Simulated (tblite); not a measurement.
Settings test, tblite on SnCl$_{2}$

Simulated with tblite 0.8.0. This is a test of settings. The cell was built from a prototype and was relaxed with r2SCAN+rVV10 in plane waves (unnamed code). Not every such cell is a known phase. All runs are without spin polarisation.

The symmetry is R3m (No. 160, trigonal); conventional cell a = 4.008 Å, c = 18.732 Å, 28.95 Å³ an atom. Sn is surrounded by 6 Cl at 2.87 Å; Cl is surrounded by 3 Sn at 2.87 Å.

The base run uses GFN1-xTB on a cluster of 81 atoms.

```python
import json
from ase import Atoms
from ase.build import make_supercell
from ase.units import Bohr, GPa, Hartree
from tblite.interface import Calculator

atoms = Atoms(['Sn', 'Cl', 'Cl'],
              cell=[[2.00393463, 1.1569722, 6.24384457], [-2.00393463, 1.1569722, 6.24384457], [0.0, -2.31394439, 6.24384457]],
              scaled_positions=[[8.2826e-05, 8.2826e-05, 8.2826e-05], [0.424112929, 0.424112929, 0.424112929], [0.242470912, 0.242470912, 0.242470912]],
              pbc=True)
cluster = make_supercell(atoms, [[0, 3, -3], [3, -3, 0], [-1, -1, -1]])
calc = Calculator('GFN1-xTB', cluster.numbers, cluster.positions / Bohr, lattice=cluster.cell[:] / Bohr, periodic=cluster.pbc)
calc.set('temperature', 0.02 / Hartree)
calc.set('max-iter', 150)
res = calc.singlepoint()
levels = res.get('orbital-energies') * Hartree
nv = round(res.get('orbital-occupations').sum() / 2)
cells = len(cluster) // len(atoms)
out = {'energy_per_cell': res.get('energy') * Hartree / cells, 'homo': levels[nv - 1], 'lumo': levels[nv],
       'stress': (-res.get('virial') * Hartree / cluster.get_volume() / GPa).tolist(), 'charges': res.get('charges')[:len(atoms)].tolist(), 'electrons': 2 * nv / cells}
json.dump(out, open('results.json', 'w'))
for key, value in out.items():
    print(key, value)
```

Command: `python run.py`. It took 3.2 s on 1 thread of Arm Neoverse V2 (shared host), peak memory 0.17 GiB.

It converged with a gap of 4.56 eV and a pressure of -9.27 GPa (positive in compression). xTB was fitted to molecules, so gaps, charges and pressures of solids can be far off.

Each further run moved one setting: temperature (electronic temperature in eV); mixer-damping (damping of the charge mixer); accuracy (scale of the thresholds); charge (charge of the whole cluster); cluster (size of the cluster in conventional cells). Changes are from the base run, which isn't itself converged in every setting; energies of another Hamiltonian, functional, basis or charge aren't compared, and those at a high electronic temperature are mostly its entropy term.

```json
{"setting": "temperature = 0.1", "how it ended": "converged", "gap change (eV)": "0.00", "energy change (meV/atom)": "0.0", "pressure change (GPa)": "0.00", "time (s)": "3.1"}
{"setting": "mixer-damping = 0.1", "how it ended": "converged", "gap change (eV)": "0.00", "energy change (meV/atom)": "0.0", "pressure change (GPa)": "0.00", "time (s)": "3.7"}
{"setting": "accuracy = 0.01", "how it ended": "converged", "gap change (eV)": "0.00", "energy change (meV/atom)": "0.0", "pressure change (GPa)": "0.00", "time (s)": "3.5"}
{"setting": "charge = -2.0 (poor on purpose)", "how it ended": "converged", "gap change (eV)": "–", "energy change (meV/atom)": "–", "pressure change (GPa)": "–", "time (s)": "3.9"}
{"setting": "cluster = 1x1x1 (poor on purpose)", "how it ended": "converged", "gap change (eV)": "0.16", "energy change (meV/atom)": "1233.4", "pressure change (GPa)": "11.39", "time (s)": "0.68"}
```

temperature = 0.1 changes nothing that matters here. mixer-damping = 0.1 changes nothing that matters here. accuracy = 0.01 changes nothing that matters here.

No spin-orbit coupling is included; it can move band edges with weight on the heavy atoms by tenths of an eV.
